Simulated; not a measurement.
**CoO, a known structure type with other elements, at an estimated volume**

```xyz
2
Lattice="0.0000 2.1410 2.1410 2.1410 0.0000 2.1410 2.1410 2.1410 0.0000" Properties=species:S:1:pos:R:3 pbc="T T T"
Co    0.0000    0.0000    0.0000
O     2.1410    2.1410    2.1410
```

Single point with PBE, with U_eff = 3.48 eV on Co d (all-electron-ortho-atomic projectors), collinear spin. Cutoff 420 eV, PAW datasets, 9×9×9 Γ-centred k mesh, gaussian filling (width 0.0793 eV).

Magnetic state (reached from a saved solution, and it need not be the lowest): Co1 up.

Task: What is the character of the valence top and the conduction bottom?

Result: Within 0.7 eV of the edges, the states project mainly on O p (70 %) and Co d (29 %) below the gap and on Co d (95 %) above it.

Task: Describe some of the short contacts.

Result: Co–O at 2.14 Å: least valence density 0.41 e/Å³ and ELF 0.10 there. Both are smooth PAW fields, read partly inside the augmentation spheres.

Task: Is there a gap, and of what kind?

Result: The gap is 1.31 eV, indirect or between spins (the least direct gap found is 2.90 eV). A semilocal functional usually gives too small a gap.

Task: Give the Bader charges.

Result: Bader charges in e: Co +1.31, O -1.31. In the mean Co gives up most and O takes most.

Task: What does the stress say?

Result: The pressure is 5.8 GPa (compression positive), so with the atoms held at these fractions the cell would first expand. The principal stresses 4.4, 6.4, 6.4 GPa differ, so its shape would change too.

Origin: a known structure type with other elements, at an estimated volume, so it need not be a known compound. Caveats: gaps of Fe, Co and Ni magnets come out low on these datasets.

Cost: the run behind this (2 atoms in its input) took 46 s on one thread (processor not recorded). Launch command: `dft run input.yaml --threads 1 --pin off --max-ram 2560MiB --backend cpu --events-out ev --progress --plain --runs-dir out`. The program was a development build.
